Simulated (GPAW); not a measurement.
# NbW (Fm-3m) in GPAW: settings compared

Aim: see how the results for NbW move with the level of theory and the settings. Levels: TPSS, PBEsol, revPBE, PW91, BLYP. Tasks: relaxation of cell and atoms.

Program: GPAW 26.7.0. These are calculated values, not measurements. Logs are shortened: lines on timing, memory, paths and dates and some standing lists are left out, and cuts for length are marked. The log counts tension as positive stress, the text compression.

### 1 The structure

The structure is cubic, space group Fm-3m (No. 225). Conventional cell: a = 5.347 Å, b = 5.347 Å, c = 5.347 Å, α = 90.00°, β = 90.00°, γ = 90.00°. Around Nb (site symmetry m-3m) lie 6 W at 2.67 Å. W (site symmetry m-3m) has 6 Nb at 2.67 Å as nearest neighbours.

The cell was built by a generator and needn't be a form met in nature.

### 2 Relaxation of cell and atoms, TPSS

Contents of run.py:

```python
from ase.filters import FrechetCellFilter
from ase.io import read, write
from ase.optimize import BFGS
from gpaw import GPAW, PW

atoms = read('POSCAR')

calc = GPAW(mode=PW(600),
            xc='MGGA_X_TPSS+MGGA_C_TPSS',
            kpts={'size': (6, 6, 6), 'gamma': True},
            occupations={'name': 'fermi-dirac', 'width': 0.05},
            nbands=26,
            convergence={'density': 1e-05, 'energy': 1e-05},
            eigensolver='davidson',
            maxiter=150,
            txt='gpaw.txt')
atoms.calc = calc
opt = BFGS(FrechetCellFilter(atoms), trajectory='relax.traj', logfile='-')
done = opt.run(fmax=0.02, steps=60)
calc.write('gs.gpw')
write('result.traj', atoms)
print('Converged:', done)
print('Cell:', atoms.cell.cellpar().round(4))
print('Volume:', round(atoms.get_volume(), 4))
print(atoms.get_scaled_positions().round(5))
```

Contents of POSCAR:

```
NbW
1.0
    0.0000000000      2.6732835600      2.6732835600
    2.6732835600      0.0000000000      2.6732835600
    2.6732835600      2.6732835600      0.0000000000
Nb W
1 1
Direct
    0.0000000000      0.0000000000      0.0000000000
    0.5000000000      0.5000000000      0.5000000000
```

Potentials or basis: GPAW PAW data sets (gpaw-data 1.2.1), pw.

On the command line:

```console
OMP_NUM_THREADS=1 python run.py
```

gpaw.txt:

```text
__  _  _
 | _ |_)|_||  |
 |__||  | ||/\| - 26.7.0

Input parameters:
  mode=PW(ecut=600.0),
  convergence={'density': 1e-05, 'energy': 1e-05},
  eigensolver=Davidson(niter=2),
  kpts=MonkhorstPack(size=(6, 6, 6), gamma=True),
  maxiter=150,
  nbands=26,
  occupations=Occupations(name='fermi-dirac', width=0.05),
  xc=XC(name='MGGA_X_TPSS+MGGA_C_TPSS')

Diagonalizing LCAO Hamiltonian
Converting LCAO to pw mode

               W

       Nb

Atoms  # Å, Bohr magnetons
|   | symbol |        x |        y |        z |    initial magnetic moments |
|---|--------|----------|----------|----------|-----------------------------|
| 0 |     Nb | 0.000000 | 0.000000 | 0.000000 | ( 0.0000,  0.0000,  0.0000) |
| 1 |      W | 2.673284 | 2.673284 | 2.673284 | ( 0.0000,  0.0000,  0.0000) |

Unit cell  # Å
| periodic |        x |        y |        z |  lengths |    angles |
|----------|----------|----------|----------|----------|-----------|
|      yes | 0.000000 | 2.673284 | 2.673284 | 3.780594 | 60.000000 |
|      yes | 2.673284 | 0.000000 | 2.673284 | 3.780594 | 60.000000 |
|      yes | 2.673284 | 2.673284 | 0.000000 | 3.780594 | 60.000000 |

Number of symmetries: 48
Symmetry operations  # r_c * U_cc + t_c -> r_c
|    | kind |            matrix            |
|----|------|------------------------------|
|  0 |  σ   |  1, 0, 0,  1, 0,-1,  1,-1, 0 |
|  1 |  C2  |  1, 0, 0,  1,-1, 0,  1, 0,-1 |
|  2 |  E   |  1, 0, 0,  0, 1, 0,  0, 0, 1 |
|  3 |  σ   |  1, 0, 0,  0, 0, 1,  0, 1, 0 |
|  4 |  C4  |  1, 0,-1,  1, 0, 0,  1,-1, 0 |
|  5 |  S6  |  1, 0,-1,  1,-1, 0,  1, 0, 0 |
|  6 |  σ   |  1, 0,-1,  0, 1,-1,  0, 0,-1 |
|  7 |  C3  |  1, 0,-1,  0, 0,-1,  0, 1,-1 |
|  8 |  S6  |  1,-1, 0,  1, 0, 0,  1, 0,-1 |
|  9 |  C4  |  1,-1, 0,  1, 0,-1,  1, 0, 0 |
| 10 |  C3  |  1,-1, 0,  0,-1, 1,  0,-1, 0 |
| 11 |  σ   |  1,-1, 0,  0,-1, 0,  0,-1, 1 |
| 12 |  σ   |  0, 1, 0,  1, 0, 0,  0, 0, 1 |
| 13 |  C4  |  0, 1, 0,  0, 1,-1, -1, 1, 0 |
| 14 |  C3  |  0, 1, 0,  0, 0, 1,  1, 0, 0 |
| 15 |  S6  |  0, 1, 0, -1, 1, 0,  0, 1,-1 |
| 16 |  C2  |  0, 1,-1,  1, 0,-1,  0, 0,-1 |
| 17 |  σ   |  0, 1,-1,  0, 1, 0, -1, 1, 0 |
| 18 |  S4  |  0, 1,-1,  0, 0,-1,  1, 0,-1 |
| 19 |  C4  |  0, 1,-1, -1, 1, 0,  0, 1, 0 |
| 20 |  C3  |  0, 0, 1,  1, 0, 0,  0, 1, 0 |
| 21 |  σ   |  0, 0, 1,  0, 1, 0,  1, 0, 0 |
[... 150 lines left out ...]
xc functional:
  name: MGGA_X_TPSS+MGGA_C_TPSS with 2 nearest neighbor stencil

convergence criteria:
- Maximum integral of absolute [dens]ity change: 1e-05 electrons / valence electron
- Maximum [total energy] change in last 3 cyles: 1e-05 eV / valence electron
- Maximum integral of absolute [eigenst]ate change: 4e-08 eV^2 / valence electron
maximum number of iterations: 150

SCF iterations
|iter     | |      energy | eigst |  dens |
|---------|-|-------------|-------|-------|
|iter:   1| |  647.270280 | +4.04 |       |
|iter:   2| |   38.800544 | +1.88 | -0.21 |
|iter:   3| |  -22.775884 | +1.02 | -0.87 |
|iter:   4| |  -20.556683 | -0.94 | -0.79 |
|iter:   5| |  -18.629812 | -1.57 | -0.94 |
|iter:   6| |  -19.340975 | -1.49 | -1.33 |
|iter:   7| |  -18.814316 | -2.85 | -1.09 |
|iter:   8| |  -18.971726 | -2.85 | -1.23 |
|iter:   9| |  -18.519836 | -2.36 | -1.20 |
|iter:  10| |  -18.567565 | -3.85 | -1.61 |
|iter:  11| |  -18.516910 | -3.65 | -1.55 |
|iter:  12| |  -18.484063 | -2.97 | -1.72 |
|iter:  13| |  -18.483517 | -3.92 | -2.36 |
|iter:  14| |  -18.483482 | -4.91 | -2.76 |
|iter:  15| |  -18.483425c| -5.67 | -3.14 |
|iter:  16| |  -18.483429c| -7.47c| -4.13 |
|iter:  17| |  -18.483428c| -8.51c| -4.61 |
|iter:  18| |  -18.483429c| -9.72c| -5.49c|

Converged in 18 steps
Energy contributions relative to reference atoms: (reference = -542677.819444)
[... 21 lines left out ...]
|          6 |       -20.071 |     2.000 |
|          7 |       -20.071 |     2.000 |
|          8 |         4.004 |     2.000 |
|          9 |         7.495 |     2.000 |
|         10 |         7.495 |     2.000 |
|         11 |         7.829 |     2.000 |
[... 8 lines left out ...]
[... 59 lines left out ...]
|         10 |         7.563 |     2.000 |
|         11 |         7.892 |     2.000 |
[... 8 lines left out ...]
|         20 |        23.150 |     0.000 |
|         21 |        23.150 |     0.000 |
|        ... |               |           |
|         25 |        26.059 |     0.000 |

No gap
No difference between direct/indirect transitions

Stress tensor  # eV/Ang^3
|         x |         y |         z |
|-----------|-----------|-----------|
|  0.009884 |  0.000000 | -0.000000 |
|  0.000000 |  0.009884 | -0.000000 |
| -0.000000 | -0.000000 |  0.009884 |

Forces  # eV/Ang
|       x |       y |       z |
|---------|---------|---------|
| 0.00000 | 0.00000 | 0.00000 |  # Nb   0
| 0.00000 | 0.00000 | 0.00000 |  # W    1

Interpolating wave functions to new cell

               W

       Nb

Atoms  # Å, Bohr magnetons
|   | symbol |        x |        y |        z |    initial magnetic moments |
|---|--------|----------|----------|----------|-----------------------------|
| 0 |     Nb | 0.000000 | 0.000000 | 0.000000 | ( 0.0000,  0.0000,  0.0000) |
| 1 |      W | 2.658537 | 2.658537 | 2.658537 | ( 0.0000,  0.0000,  0.0000) |

Unit cell  # Å
| periodic |        x |        y |        z |  lengths |    angles |
|----------|----------|----------|----------|----------|-----------|
|      yes | 0.000000 | 2.658537 | 2.658537 | 3.759739 | 60.000000 |
|      yes | 2.658537 | 0.000000 | 2.658537 | 3.759739 | 60.000000 |
|      yes | 2.658537 | 2.658537 | 0.000000 | 3.759739 | 60.000000 |

Number of symmetries: 48
Symmetry operations  # r_c * U_cc + t_c -> r_c
|    | kind |            matrix            |
|----|------|------------------------------|
|  0 |  σ   |  1, 0, 0,  1, 0,-1,  1,-1, 0 |
|  1 |  C2  |  1, 0, 0,  1,-1, 0,  1, 0,-1 |
|  2 |  E   |  1, 0, 0,  0, 1, 0,  0, 0, 1 |
|  3 |  σ   |  1, 0, 0,  0, 0, 1,  0, 1, 0 |
|  4 |  C4  |  1, 0,-1,  1, 0, 0,  1,-1, 0 |
|  5 |  S6  |  1, 0,-1,  1,-1, 0,  1, 0, 0 |
|  6 |  σ   |  1, 0,-1,  0, 1,-1,  0, 0,-1 |
|  7 |  C3  |  1, 0,-1,  0, 0,-1,  0, 1,-1 |
|  8 |  S6  |  1,-1, 0,  1, 0, 0,  1, 0,-1 |
|  9 |  C4  |  1,-1, 0,  1, 0,-1,  1, 0, 0 |
| 10 |  C3  |  1,-1, 0,  0,-1, 1,  0,-1, 0 |
| 11 |  σ   |  1,-1, 0,  0,-1, 0,  0,-1, 1 |
| 12 |  σ   |  0, 1, 0,  1, 0, 0,  0, 0, 1 |
| 13 |  C4  |  0, 1, 0,  0, 1,-1, -1, 1, 0 |
| 14 |  C3  |  0, 1, 0,  0, 0, 1,  1, 0, 0 |
| 15 |  S6  |  0, 1, 0, -1, 1, 0,  0, 1,-1 |
| 16 |  C2  |  0, 1,-1,  1, 0,-1,  0, 0,-1 |
| 17 |  σ   |  0, 1,-1,  0, 1, 0, -1, 1, 0 |
| 18 |  S4  |  0, 1,-1,  0, 0,-1,  1, 0,-1 |
| 19 |  C4  |  0, 1,-1, -1, 1, 0,  0, 1, 0 |
| 20 |  C3  |  0, 0, 1,  1, 0, 0,  0, 1, 0 |
| 21 |  σ   |  0, 0, 1,  0, 1, 0,  1, 0, 0 |
[... 150 lines left out ...]
xc functional:
  name: MGGA_X_TPSS+MGGA_C_TPSS with 2 nearest neighbor stencil

convergence criteria:
- Maximum integral of absolute [dens]ity change: 1e-05 electrons / valence electron
- Maximum [total energy] change in last 3 cyles: 1e-05 eV / valence electron
- Maximum integral of absolute [eigenst]ate change: 4e-08 eV^2 / valence electron
maximum number of iterations: 150

SCF iterations
|iter     | |      energy | eigst |  dens |
|---------|-|-------------|-------|-------|
|iter:   1| | 4894.157112 |       |       |
|iter:   2| |  -17.977914 | +1.42 | -1.27 |
|iter:   3| |  -18.450022 | +0.27 | -2.04 |
|iter:   4| |  -18.485996 | -0.90 | -2.41 |
|iter:   5| |  -18.488353 | -2.20 | -2.52 |
|iter:   6| |  -18.488978 | -3.38 | -2.65 |
|iter:   7| |  -18.489343 | -4.55 | -2.79 |
|iter:   8| |  -18.489380 | -5.91 | -3.00 |
|iter:   9| |  -18.489353c| -6.11 | -3.05 |
|iter:  10| |  -18.489319c| -6.49 | -3.18 |
|iter:  11| |  -18.489299c| -6.98 | -3.28 |
|iter:  12| |  -18.489244c| -6.04 | -3.34 |
|iter:  13| |  -18.489240c| -6.46 | -3.69 |
|iter:  14| |  -18.489238c| -7.26 | -4.30 |
|iter:  15| |  -18.489238c| -8.70c| -4.87 |
|iter:  16| |  -18.489238c| -9.75c| -5.52c|

Converged in 16 steps
Energy contributions relative to reference atoms: (reference = -542677.819444)
[... 21 lines left out ...]
|          6 |       -19.801 |     2.000 |
|          7 |       -19.801 |     2.000 |
|          8 |         4.186 |     2.000 |
|          9 |         7.660 |     2.000 |
|         10 |         7.660 |     2.000 |
|         11 |         7.984 |     2.000 |
[... 8 lines left out ...]
|         20 |        23.427 |     0.000 |
|         21 |        23.427 |     0.000 |
|        ... |               |           |
|         25 |        26.296 |     0.000 |

No gap
No difference between direct/indirect transitions

Stress tensor  # eV/Ang^3
|         x |         y |         z |
|-----------|-----------|-----------|
| -0.000199 | -0.000000 | -0.000000 |
| -0.000000 | -0.000199 |  0.000000 |
| -0.000000 |  0.000000 | -0.000199 |

Forces  # eV/Ang
|        x |        y |        z |
|----------|----------|----------|
|  0.00000 | -0.00000 | -0.00000 |  # Nb   0
| -0.00000 |  0.00000 |  0.00000 |  # W    1

# Writing to gs.gpw (mode='')
```

It took 2.8 min on 1 thread of Arm Neoverse V2, shared host; peak memory 0.77 GiB.

Results:

- Free energy: -18.4971 eV
- Relaxed volume: 18.79 Å³/atom
- Relaxed cell: a = 3.760 Å, b = 3.760 Å, c = 3.760 Å, α = 60.00°, β = 60.00°, γ = 60.00°
- Space group after relaxing (to 0.05 Å): Fm-3m (No. 225)
- Energy gained by relaxing: 2.9 meV/atom
- Ionic steps: 3
- Pressure after relaxing: 0.0 GPa
- Band gap on the k mesh: none (metal or under the smearing width)

Step by step:
| step | energy change (eV) | largest force (eV/Å) | pressure (GPa) | volume (Å³) |
| --- | --- | --- | --- | --- |
| 1 | 0.0000 | 0.0000 | -2.67 | 38.21 |
| 2 | -0.0036 | 0.0000 | -1.58 | 37.95 |
| 3 | -0.0058 | 0.0000 | 0.03 | 37.58 |

Final structure:
```
Nb W
1.0
     0.00000    2.65854    2.65854
     2.65854    0.00000    2.65854
     2.65854    2.65854    0.00000
Nb W
1 1
Direct
  0.00000 0.00000 0.00000
  0.50000 0.50000 0.50000
```

Caveat: the real-space grid changes only in steps as the cell moves; the PAW data sets were made with another functional, which shifts forces and pressure a little.

### 3 Relaxation of cell and atoms, PBEsol

Edit run.py of step 2 so:

```diff
@@ -3,3 +3,5 @@
 from ase.optimize import BFGS
-from gpaw import GPAW, PW
+from gpaw import GPAW, PW, setup_paths
+
+setup_paths.insert(0, '.')
 
@@ -8,3 +10,3 @@
 calc = GPAW(mode=PW(600),
-            xc='MGGA_X_TPSS+MGGA_C_TPSS',
+            xc='PBEsol',
             kpts={'size': (6, 6, 6), 'gamma': True},
@@ -13,3 +15,2 @@
             convergence={'density': 1e-05, 'energy': 1e-05},
-            eigensolver='davidson',
             maxiter=150,
```

POSCAR is that of step 2.

Potentials or basis: PAW data sets generated in the run's folder for this functional, pw.

On the command line:

```console
gpaw-setup -f PBEsol Nb W
OMP_NUM_THREADS=1 python run.py
```

Wall time 40 s (1 thread of Arm Neoverse V2, shared host); peak memory 0.17 GiB.

The run converged. Its results:

- Free energy: -21.0094 eV
- Relaxed volume: 18.46 Å³/atom
- Relaxed cell: a = 3.737 Å, b = 3.737 Å, c = 3.737 Å, α = 60.00°, β = 60.00°, γ = 60.00°
- Space group after relaxing (to 0.05 Å): Fm-3m (No. 225)
- Energy gained by relaxing: 11.9 meV/atom
- Ionic steps: 3
- Pressure after relaxing: 0.1 GPa
- Band gap on the k mesh: none (metal or under the smearing width)

The path:
| step | energy change (eV) | largest force (eV/Å) | pressure (GPa) | volume (Å³) |
| --- | --- | --- | --- | --- |
| 1 | 0.0000 | 0.0000 | -5.51 | 38.21 |
| 2 | -0.0152 | 0.0000 | -3.30 | 37.68 |
| 3 | -0.0238 | 0.0000 | 0.14 | 36.91 |

Final structure:
```yaml
crystal:
  lattice:
    - [0.00000, 2.64276, 2.64276]
    - [2.64276, 0.00000, 2.64276]
    - [2.64276, 2.64276, 0.00000]
  atoms:
    - { symbol: Nb, position: [0.00000, 0.00000, 0.00000] }
    - { symbol: W, position: [0.50000, 0.50000, 0.50000] }
```

Levels at points of the mesh, in eV from the Fermi level:
```
           k point  band 11  band 12  band 13  band 14  band 15  band 16  band 17  band 18
(0.00, 0.00, 0.00)    -3.53    -3.21    -3.21    -3.21     5.29     5.29     5.29     7.52
(0.50, 0.50, 0.00)    -2.56    -1.76     0.13     1.43     1.43     2.47     2.47     5.64
(0.50, 0.50, 0.50)    -0.55    -0.55    -0.22    -0.22     1.11     1.11     1.76     1.76
```

Caveat: the real-space grid changes only in steps as the cell moves. The run has no spin-orbit coupling, so splittings on W are missing.

### 4 Relaxation of cell and atoms, revPBE

Edit run.py of step 3 so:

```diff
@@ -3,5 +3,3 @@
 from ase.optimize import BFGS
-from gpaw import GPAW, PW, setup_paths
-
-setup_paths.insert(0, '.')
+from gpaw import GPAW, PW
 
@@ -10,3 +8,3 @@
 calc = GPAW(mode=PW(600),
-            xc='PBEsol',
+            xc='revPBE',
             kpts={'size': (6, 6, 6), 'gamma': True},
```

POSCAR is that of step 3.

Potentials or basis: the program's PAW data sets (release 1.2.1) made for this functional, pw.

On the command line:

```console
OMP_NUM_THREADS=1 python run.py
```

It took 36 s on 1 thread of Arm Neoverse V2, shared host; peak memory 0.17 GiB.

Results (log left out):

| Item | Value |
| --- | --- |
| Free energy | -18.6934 eV |
| Relaxed volume | 19.43 Å³/atom |
| Relaxed cell | a = 3.802 Å, b = 3.802 Å, c = 3.802 Å, α = 60.00°, β = 60.00°, γ = 60.00° |
| Space group after relaxing (to 0.05 Å) | Fm-3m (No. 225) |
| Energy gained by relaxing | 2.6 meV/atom |
| Ionic steps | 3 |
| Pressure after relaxing | 0.0 GPa |
| Band gap on the k mesh | none (metal or under the smearing width) |

The path:
| step | energy change (eV) | largest force (eV/Å) | pressure (GPa) | volume (Å³) |
| --- | --- | --- | --- | --- |
| 1 | 0.0000 | 0.0000 | 2.72 | 38.21 |
| 2 | -0.0034 | 0.0000 | 1.59 | 38.48 |
| 3 | -0.0053 | 0.0000 | 0.02 | 38.86 |

Final structure:
```yaml
crystal:
  lattice:
    - [0.00000, 2.68841, 2.68841]
    - [2.68841, 0.00000, 2.68841]
    - [2.68841, 2.68841, 0.00000]
  atoms:
    - { symbol: Nb, position: [0.00000, 0.00000, 0.00000] }
    - { symbol: W, position: [0.50000, 0.50000, 0.50000] }
```

Levels at points of the mesh, in eV from the Fermi level:
```
           k point  band 11  band 12  band 13  band 14  band 15  band 16  band 17  band 18
(0.00, 0.00, 0.00)    -3.31    -2.94    -2.94    -2.94     4.95     4.95     4.95     7.54
(0.50, 0.50, 0.00)    -2.40    -1.70     0.04     1.40     1.40     2.36     2.36     5.30
(0.50, 0.50, 0.50)    -0.51    -0.51    -0.22    -0.22     1.07     1.07     1.68     1.68
```

Caveat: the real-space grid changes only in steps as the cell moves.

### 5 Relaxation of cell and atoms, PW91

Edit run.py of step 4 so:

```diff
@@ -3,3 +3,5 @@
 from ase.optimize import BFGS
-from gpaw import GPAW, PW
+from gpaw import GPAW, PW, setup_paths
+
+setup_paths.insert(0, '.')
 
@@ -8,3 +10,3 @@
 calc = GPAW(mode=PW(600),
-            xc='revPBE',
+            xc='GGA_X_PW91+GGA_C_PW91',
             kpts={'size': (6, 6, 6), 'gamma': True},
```

POSCAR is that of step 4.

Potentials or basis: PAW data sets generated in the run's folder for this functional, pw.

On the command line:

```console
gpaw-setup -f GGA_X_PW91+GGA_C_PW91 Nb W
OMP_NUM_THREADS=1 python run.py
```

Wall time 39 s (1 thread of Arm Neoverse V2, shared host); peak memory 0.17 GiB.

The run converged. Its results:

```yaml
Free_energy: -19.5484 eV
Relaxed_volume: 19.16 Å³/atom
Relaxed_cell: a = 3.784 Å, b = 3.784 Å, c = 3.784 Å, α = 60.00°, β = 60.00°, γ = 60.00°
Space_group_after_relaxing_to_0.05_Å: Fm-3m (No. 225)
Energy_gained_by_relaxing: 0.1 meV/atom
Ionic_steps: 3
Pressure_after_relaxing: 0.0 GPa
Band_gap_on_the_k_mesh: none (metal or under the smearing width)
```

The path:
| step | energy change (eV) | largest force (eV/Å) | pressure (GPa) | volume (Å³) |
| --- | --- | --- | --- | --- |
| 1 | 0.0000 | 0.0000 | 0.49 | 38.21 |
| 2 | -0.0001 | 0.0000 | 0.29 | 38.26 |
| 3 | -0.0001 | 0.0000 | 0.00 | 38.32 |

Final structure:
```
Nb W
1.0
     0.00000    2.67598    2.67598
     2.67598    0.00000    2.67598
     2.67598    2.67598    0.00000
Nb W
1 1
Direct
  0.00000 0.00000 0.00000
  0.50000 0.50000 0.50000
```

Levels at points of the mesh, in eV from the Fermi level:
```
           k point  band 10  band 11  band 12  band 13  band 14  band 15  band 16  band 17  band 18  band 19
(0.00, 0.00, 0.00)    -3.37    -3.37    -3.00    -3.00    -3.00     5.03     5.03     5.03     7.66     7.70
(0.50, 0.50, 0.00)    -3.68    -2.45    -1.73     0.14     1.40     1.40     2.38     2.38     5.39     5.45
(0.50, 0.50, 0.50)    -2.80    -0.52    -0.52    -0.22    -0.22     1.07     1.07     1.69     1.69     1.90
```

Caveat: the real-space grid changes only in steps as the cell moves.

### 6 Relaxation of cell and atoms, BLYP

Edit run.py of step 5 so:

```diff
@@ -10,3 +10,3 @@
 calc = GPAW(mode=PW(600),
-            xc='GGA_X_PW91+GGA_C_PW91',
+            xc='BLYP',
             kpts={'size': (6, 6, 6), 'gamma': True},
@@ -15,2 +15,3 @@
             convergence={'density': 1e-05, 'energy': 1e-05},
+            eigensolver='davidson',
             maxiter=150,
```

POSCAR is that of step 5.

Potentials or basis: PAW data sets generated in the run's folder for this functional, pw.

On the command line:

```console
gpaw-setup -f BLYP Nb W
OMP_NUM_THREADS=1 python run.py
```

It took 38 s on 1 thread of Arm Neoverse V2, shared host; peak memory 0.17 GiB.

It converged, with:

| Property | Result |
| --- | --- |
| Free energy | -17.0376 eV |
| Relaxed volume | 19.99 Å³/atom |
| Relaxed cell | a = 3.838 Å, b = 3.838 Å, c = 3.838 Å, α = 60.00°, β = 60.00°, γ = 60.00° |
| Space group after relaxing (to 0.05 Å) | Fm-3m (No. 225) |
| Energy gained by relaxing | 20.4 meV/atom |
| Ionic steps | 3 |
| Pressure after relaxing | 0.1 GPa |
| Band gap on the k mesh | none (metal or under the smearing width) |

The path:
| step | energy change (eV) | largest force (eV/Å) | pressure (GPa) | volume (Å³) |
| --- | --- | --- | --- | --- |
| 1 | 0.0000 | 0.0000 | 7.36 | 38.21 |
| 2 | -0.0262 | 0.0000 | 4.23 | 38.93 |
| 3 | -0.0409 | 0.0000 | 0.14 | 39.98 |

Final structure:
```yaml
crystal:
  lattice:
    - [0.00000, 2.71400, 2.71400]
    - [2.71400, 0.00000, 2.71400]
    - [2.71400, 2.71400, 0.00000]
  atoms:
    - { symbol: Nb, position: [0.00000, 0.00000, 0.00000] }
    - { symbol: W, position: [0.50000, 0.50000, 0.50000] }
```

Levels at points of the mesh, in eV from the Fermi level:
| k point | band 10 | band 11 | band 12 | band 13 | band 14 | band 15 | band 16 | band 17 | band 18 | band 19 |
| --- | --- | --- | --- | --- | --- | --- | --- | --- | --- | --- |
| (0.00, 0.00, 0.00) | -3.23 | -3.23 | -2.78 | -2.78 | -2.78 | 4.72 | 4.72 | 4.72 | 7.20 | 7.20 |
| (0.50, 0.50, 0.00) | -3.60 | -2.38 | -1.72 | 0.32 | 1.35 | 1.35 | 2.25 | 2.25 | 5.06 | 5.34 |
| (0.50, 0.50, 0.50) | -2.57 | -0.50 | -0.50 | -0.21 | -0.21 | 1.01 | 1.01 | 1.59 | 1.59 | 1.75 |

Caveat: the real-space grid changes only in steps as the cell moves.

### 7 Overview

| level | potentials or basis | eigensolver | gap on the mesh (eV) | pressure (GPa) | relaxed volume (Å³/atom) |
| --- | --- | --- | --- | --- | --- |
| TPSS | GPAW PAW data sets (gpaw-data 1.2.1), pw | davidson | none | 0.0 | 18.79 |
| PBEsol | PAW data sets generated in the run's folder for this functional, pw | - | none | 0.1 | 18.46 |
| revPBE | the program's PAW data sets (release 1.2.1) made for this functional, pw | - | none | 0.0 | 19.43 |
| PW91 | PAW data sets generated in the run's folder for this functional, pw | - | none | 0.0 | 19.16 |
| BLYP | PAW data sets generated in the run's folder for this functional, pw | davidson | none | 0.1 | 19.99 |

Alike in all rows: task relaxation of cell and atoms; no spin polarisation; cell relaxed; k mesh 6 × 6 × 6; cutoff (eV) 600; smearing fermi-dirac 0.05 eV.

Caveats: the real-space grid changes only in steps as the cell moves; the PAW data sets were made with another functional, which shifts forces and pressure a little (some runs).

Total energies depend on the potentials used, so only differences within one code and one set of settings carry meaning.
